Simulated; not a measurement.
These are results of an electronic-structure code, DFT PBE, scalar-relativistic, plane waves, PAW, and for the lanthanide a 4f-in-core norm-conserving potential, not measurements. All cells share a 630 eV cutoff and Γ-centred k meshes spaced at most about 0.3 Å⁻¹ (about 0.25 or finer for metals, 2π included). No spin polarisation.

Each guess is relaxed in cell and atoms at zero pressure, on a coarse mesh first where it starts far from rest and then on a converged one. The steps can't lower the symmetry of the start, but it can rise. Energies are static (0 K, no zero-point motion).

Two unrelaxed guesses for DyBe2F2:

Guess 1.

```cif
data_structure
_symmetry_space_group_name_H-M 'P4/mmm'
_symmetry_Int_Tables_number 123
_cell_length_a 3.7053
_cell_length_b 3.7053
_cell_length_c 5.0875
_cell_angle_alpha 90.000
_cell_angle_beta 90.000
_cell_angle_gamma 90.000
_cell_volume 69.85
loop_
_atom_site_label
_atom_site_type_symbol
_atom_site_symmetry_multiplicity
_atom_site_Wyckoff_symbol
_atom_site_fract_x
_atom_site_fract_y
_atom_site_fract_z
_atom_site_occupancy
Dy1 Dy 1 a 0.00000 0.00000 0.00000 1
Be1 Be 2 h 0.50000 0.50000 0.80279 1
F1 F 2 e 0.50000 0.00000 0.50000 1
```

Guess 2.

```cif
data_structure
_symmetry_space_group_name_H-M 'Cmmm'
_symmetry_Int_Tables_number 65
_cell_length_a 5.3132
_cell_length_b 6.0089
_cell_length_c 4.9079
_cell_angle_alpha 90.000
_cell_angle_beta 90.000
_cell_angle_gamma 90.000
_cell_volume 156.69
loop_
_atom_site_label
_atom_site_type_symbol
_atom_site_symmetry_multiplicity
_atom_site_Wyckoff_symbol
_atom_site_fract_x
_atom_site_fract_y
_atom_site_fract_z
_atom_site_occupancy
Dy1 Dy 2 d 0.00000 0.00000 0.50000 1
Be1 Be 4 h 0.63744 0.00000 0.50000 1
F1 F 4 l 0.50000 0.00000 0.36249 1
```

Question: Do they relax into the same structure? If not, which is lower?

Answer: No. Guess 2 ends lower, by 0.36 eV/atom. Guess 1: P4/mmm at 14.0 Å³/atom → P4/mmm at 13.1 Å³/atom; Guess 2: Cmmm at 15.7 Å³/atom → Cmmm at 23.5 Å³/atom. Counting F atoms around Be and Dy (those within 1.25 times the shortest such distance or 1.15 times the sum of covalent radii, 1.27 where that leaves under three; the shortest distance is added where it exceeds 1.18 times the sum of covalent radii), the end of guess 1 has Dy 8, Be 4 from 2.3 Å and the end of guess 2 has Dy 4, Be 2 from 2.7 Å. End of guess 1. Conventional cell: a = 3.903 Å, c = 4.307 Å. Dy is surrounded by 8 F at 2.91 Å and 8 Be at 2.92 Å; Be has 1 Be at 1.92 Å, 4 F at 2.29 Å, 1 Be at 2.39 Å and 4 Dy at 2.92 Å; F has 4 Be at 2.29 Å, 4 F at 2.76 Å and 4 Dy at 2.91 Å. End of guess 2. Conventional cell: a = 3.805 Å, b = 10.647 Å, c = 5.795 Å. Dy has 4 F at 2.28 Å, 2 Be at 2.89 Å and 4 Be at 3.09 Å; Be has 2 Be at 1.96 Å, 2 F at 2.74 Å, 1 Dy at 2.89 Å and 2 Dy at 3.09 Å; F is surrounded by 2 Dy at 2.28 Å, 1 F at 2.50 Å and 2 Be at 2.74 Å.

Ends held by symmetry can be saddle points. No dispersion correction is applied, so the spacing and binding between layers, chains or molecules are poorly described (Cmmm), and this can change margins and order among such cells. In Cmmm, P4/mmm an odd number of valence electrons (the lanthanide is held trivalent, its 4f shell in the core) allows no gap without spin; another valence of the lanthanide, a larger cell or a magnetic state could open one.

The lanthanide is trivalent by construction, without f bands, f moments or other valences.
